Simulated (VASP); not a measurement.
A run of VASP 6.6.1 is set up as follows.

File INCAR:

```
ALGO     = Fast           # electronic algorithm
EDIFF    = 1E-6           # SCF threshold, eV
EDIFFG   = -0.03          # ionic threshold
ENCUT    = 400            # plane-wave cutoff, eV
GGA      = PE             # functional
IBRION   = 2              # ionic algorithm
ISIF     = 2              # what is computed and relaxed
ISMEAR   = 0              # smearing method
ISYM     = 0            
IVDW     = 12             # dispersion correction
LASPH    = T              # aspherical terms in the spheres
LCHARG   = F              # write CHGCAR
LREAL    = F              # projectors in reciprocal space
LWAVE    = F              # write WAVECAR
NELM     = 60             # most SCF steps
NSW      = 120            # ionic steps
PREC     = Accurate       # precision mode
SIGMA    = 0.01           # smearing width, eV
```

The input KPOINTS:

```
k-points
0
Gamma
  1 1 1
```

The input POSCAR:

```
H9C3N
1.0
   14.1625780950      0.0000000000      0.0000000000
    0.0000000000     14.6625780950      0.0000000000
    0.0000000000      0.0000000000     15.1625780950
N C H
1 3 9
Selective dynamics
Direct
    0.5260541939      0.4946725338      0.4822327704  F F F
    0.5353620399      0.4484333336      0.5661017533  T T T
    0.5299869203      0.5926762426      0.4928931698  T T T
    0.4409179618      0.4670180273      0.4367310670  T T T
    0.6019773386      0.4680511977      0.5965608183  T T T
    0.4775045208      0.4647058496      0.6121225818  T T T
    0.5360463187      0.3750507349      0.5549975333  T T T
    0.5966461196      0.6110863250      0.5239722702  T T T
    0.4717366013      0.6194358263      0.5335856274  T T T
    0.5267488575      0.6248416019      0.4282183631  T T T
    0.4424025503      0.3934803731      0.4267132982  T T T
    0.4384264349      0.5002401201      0.3725294860  T T T
    0.3761901423      0.4846383739      0.4733412614  T T T
```

Potentials or basis: VASP PAW PBE potentials, release 64 (N, C, H).

The run is started by

```sh
$ cat potpaw_PBE.64/N/POTCAR potpaw_PBE.64/C/POTCAR potpaw_PBE.64/H/POTCAR > POTCAR
$ mpirun -np 1 vasp_gam > vasp.out
```

Question: Predict the dispersion energy per atom.

Answer: -0.018 eV.

Question: What does it give for the energy gained by relaxing?

Answer: 1.9 meV/atom.

Question: Predict the gap between the frontier levels.

Answer: 4.21 eV.

Final structure:
```yaml
crystal:
  lattice:
    - [14.16258, 0.00000, 0.00000]
    - [0.00000, 14.66258, 0.00000]
    - [0.00000, 0.00000, 15.16258]
  atoms:
    - { symbol: N, position: [0.52605, 0.49467, 0.48223] }
    - { symbol: C, position: [0.53569, 0.44811, 0.56633] }
    - { symbol: C, position: [0.53029, 0.59307, 0.49276] }
    - { symbol: C, position: [0.44077, 0.46679, 0.43632] }
    - { symbol: H, position: [0.60268, 0.46765, 0.59784] }
    - { symbol: H, position: [0.47719, 0.46451, 0.61296] }
    - { symbol: H, position: [0.53617, 0.37385, 0.55591] }
    - { symbol: H, position: [0.59728, 0.61244, 0.52436] }
    - { symbol: H, position: [0.47138, 0.62025, 0.53392] }
    - { symbol: H, position: [0.52678, 0.62631, 0.42779] }
    - { symbol: H, position: [0.44139, 0.39251, 0.42607] }
    - { symbol: H, position: [0.43738, 0.50019, 0.37142] }
    - { symbol: H, position: [0.37522, 0.48458, 0.47328] }
```

Timing: the PBE+D3(BJ) relaxation behind this (13 atoms in its input) needed 7.9 min (wall time) on one MPI rank of Intel Xeon 6975P-C (Granite Rapids). The host was shared with other jobs, which can slow a run.
